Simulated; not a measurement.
This is a single-point calculation with the program on an 8-atom cell of Sn3GeTe4 built on rhombohedral GeTe (relaxed group Cm); the level of theory is HSE06. The geometry is the r2SCAN minimum.

input.yaml:
```yaml
crystal:
  lattice:
    - [6.3466355294, -4.415561446, 0.0901776653]
    - [6.3466355294, 4.415561446, 0.0901776653]
    - [-0.2505518658, 0.0, 4.5451870188]
  atoms:
    - { symbol: Ge, position: [0.5073900026, 0.5073900026, 0.9701908893] }
    - { symbol: Te, position: [0.730491854, 0.730491854, 0.042371075] }
    - { symbol: Sn, position: [0.4974326981, -0.0001020641, 0.5050205266] }
    - { symbol: Te, position: [0.7307422789, 0.2497815753, 0.5536690951] }
    - { symbol: Sn, position: [-0.0001020641, 0.4974326981, 0.5050205266] }
    - { symbol: Te, position: [0.2497815753, 0.7307422789, 0.5536690951] }
    - { symbol: Sn, position: [0.0024631455, 0.0024631455, 0.9942710727] }
    - { symbol: Te, position: [0.2398004896, 0.2398004896, 0.0437877197] }
kpoints:
  mp_grid: { grid: [2, 2, 4] }
  band_path:
    path:
      - [0.0, 0.0, 0.0]
      - [-0.3711887765, 0.3711887765, 0.0]
      - [-0.6288112235, -0.3711887765, 0.0]
      - [-0.5, -0.5, 0.0]
      - [-0.5, -0.5, 0.5]
      - [-0.6426169356, -0.3573830644, 0.5]
      - [-0.3573830644, 0.3573830644, 0.5]
      - [0.0, 0.0, 0.5]
      - [-0.5, 0.0, 0.5]
    npoints: 1
hamiltonian:
  xc: hse06
scf:
  occupations: { method: fixed }
  n_extra_bands: 6
output:
  forces: true
  stress: true
  eigenvalues: true
```

Command: `dft run input.yaml --threads 4 --pin off --max-ram 6451MiB --backend cpu --events-out ev --progress --plain --runs-dir out`. Wall time 5.4 min on 4 threads of Arm Neoverse N1, on a shared host, load about 0.4 per core; peak host memory 3.3 GiB.

Output, abridged:
```
Pseudopotential: Ge, paw, valence charge 14, recommended cutoff 420 eV (normal)
Pseudopotential: Te, paw, valence charge 16, recommended cutoff 420 eV (normal)
Pseudopotential: Sn, paw, valence charge 14, recommended cutoff 420 eV (normal)
Functional definition: HSE06
Crystal: 8 atoms, lattice volume = 254.948 Å³
Basis set: ecut = 420 eV, 4991 PW (Γ)
Bands: 66, of which v1, the nominal top of the filled ones, is band 60 counted from 1 (59 counted from 0)
Symmetry: 2 space group operations
Space group: Cm (ITA 8)
k-points: 9 of 16 (time reversal used)
[warm-up without exact exchange]
SCF 1 stopped early in 6 iterations: F = -50289.242487 eV  dr2 = 1.68e-6
[exact exchange on]
Exchange kernel: α = 0.2500, screened, ω = 0.2079 Å⁻¹, Wigner–Seitz truncation, v(0) = 1034.3144 eV·Å³, q-mesh 2×2×4
SCF 2 stopped early in 7 iterations: F = -50319.900934 eV  dr2 = 1.23e-5
hybrid outer 1: dexx = +2.947e-2 eV, tail = 4.24e-4 eV
SCF 3 converged in 7 iterations: F = -50319.899773 eV  dr2 = 3.73e-9
hybrid outer 2: dexx = +6.251e-6 eV, tail = 1.68e-7 eV, Δε = 3.01e-3 eV, ΔF = 9.64e-3 eV/Å
SCF 4 converged in 2 iterations: F = -50319.899772 eV  dr2 = 2.82e-9
hybrid outer 3: dexx = +1.386e-8 eV, tail = 6.20e-9 eV, Δε = 4.39e-5 eV, ΔF = 1.32e-4 eV/Å
NSCF: frozen V_eff on 9 k-points
Free energy (F): -50319.899772 eV
Fermi energy:    8.622721 eV
--- Per-component energies (eV) ---
  E_band       = -1786.097256
  E_kinetic    = 1380.872385
  E_local      = -10439.844719
  E_nonlocal   = -933.998296
  E_hartree    = 6053.911158
  E_xc         = -1363.725805
  E_vxc        = -617.623515
  E_exx        = -342.830806
  E_paw        = -33110.879313
  E_vpaw       = -2597.662135
  E_ewald      = -11563.092328
  E_core_change = -0.311592
--- Forces (eV/Å), atoms counted from 1 ---
  atom   1  Ge      0.06642      0.00000    -0.05444
  atom   2  Te    -0.14825      0.00000      0.06293
  atom   3  Sn      0.03637    -0.00950    -0.08166
  atom   4  Te      0.02376      0.02343      0.08340
  atom   5  Sn      0.03637      0.00950    -0.08166
  atom   6  Te      0.02376    -0.02343      0.08340
  atom   7  Sn      0.06240      0.00000    -0.08029
  atom   8  Te    -0.10086      0.00000      0.06837
--- Stress (GPa, compression-positive) ---
       -0.341598       0.000000      -0.035924
        0.000000      -0.069518       0.000000
       -0.035924       0.000000      -0.378696
  P = ⅓ Tr σ = -0.2633 GPa (-2.633 kbar)
--- Band table (eV; the first three rows and the last of 9) ---
  k-point 0: bands = […, 6.4575, 6.5199, 6.5334, 6.5632, 8.2201, 8.6227, 9.0359, 9.3437, 9.5133, 9.5727, …]
  k-point 1: bands = […, 5.6769, 5.9933, 6.7207, 7.3620, 7.7282, 7.8190, 9.7406, 9.8045, 10.4912, 10.7503, …]
  k-point 2: bands = […, 6.2656, 6.5610, 7.4073, 7.7515, 7.7949, 7.9277, 10.0644, 10.0979, 10.1401, 10.2008, …]
  k-point 8: bands = […, 6.3634, 6.4127, 6.7173, 6.7324, 8.2753, 8.5069, 9.1844, 9.4919, 9.6746, 9.7326, …]
```

The rows of the band table are 0: (0, 0, 0) = Γ, 1: (0, 0, 1/4), 2: (0, 0, -1/2) = A, 8: (-1/2, -1/2, -1/2) = M₂.

bands.tsv, columns around the gap (it counts bands from 0):
```tsv
# k_distance	band_55	band_56	band_57	band_58	band_59	band_60	band_61	band_62	band_63
# fermi_ev = 8.622721
# [0, 0, 0] at k_distance = 0.000000
# [-0.3711887765, 0.3711887765, 0] at k_distance = 0.528188
# [-0.6288112235, -0.3711887765, 0] at k_distance = 1.131793
# [-0.5, -0.5, 0] at k_distance = 1.315087
# [-0.5, -0.5, 0.5] at k_distance = 2.005806
# [-0.6426169356, -0.3573830644, 0.5] at k_distance = 2.208745
# [-0.3573830644, 0.3573830644, 0.5] at k_distance = 2.790794
# [0, 0, 0.5] at k_distance = 3.299337
# [-0.5, 0, 0.5] at k_distance = 3.732809
# levels_relative_to = fermi_ev
0.000	-2.103	-2.089	-2.060	-0.403	0.000	0.413	0.721	0.891	0.950
0.528	-2.168	-1.850	-1.751	-1.522	-0.614	1.123	1.405	2.006	2.372
1.132	-2.168	-1.850	-1.751	-1.522	-0.614	1.123	1.405	2.006	2.372
1.315	-2.260	-2.070	-1.741	-1.321	-0.932	1.240	1.436	1.711	1.740
2.006	-2.210	-1.905	-1.890	-0.347	-0.116	0.562	0.869	1.052	1.110
2.209	-3.013	-2.446	-2.364	-1.135	-0.579	0.849	1.050	1.735	2.095
2.791	-3.013	-2.446	-2.364	-1.135	-0.579	0.849	1.050	1.735	2.095
3.299	-2.062	-1.215	-0.871	-0.828	-0.695	1.442	1.475	1.517	1.578
3.733	-3.021	-2.578	-2.388	-2.271	-2.096	2.845	2.955	2.998	3.041
```
In order the rows are Γ, C, C₂, Y₂, M₂, D, D₂, A, L₂.

HSE06 gives a direct gap of 0.41 eV at Γ. The mean stress, -0.3 GPa, is small, and the program warns that its thresholds are loose for a hybrid's stress. The largest force is 0.16 eV/Å.

Note: simulated data, non-magnetic, for a generated structure that need not be the stable one.

No spin-orbit coupling is included; it can move band edges with weight on the heavy atoms by tenths of an eV.

The meshes of the hybrids are coarse, so their gaps aren't converged to the digits shown.
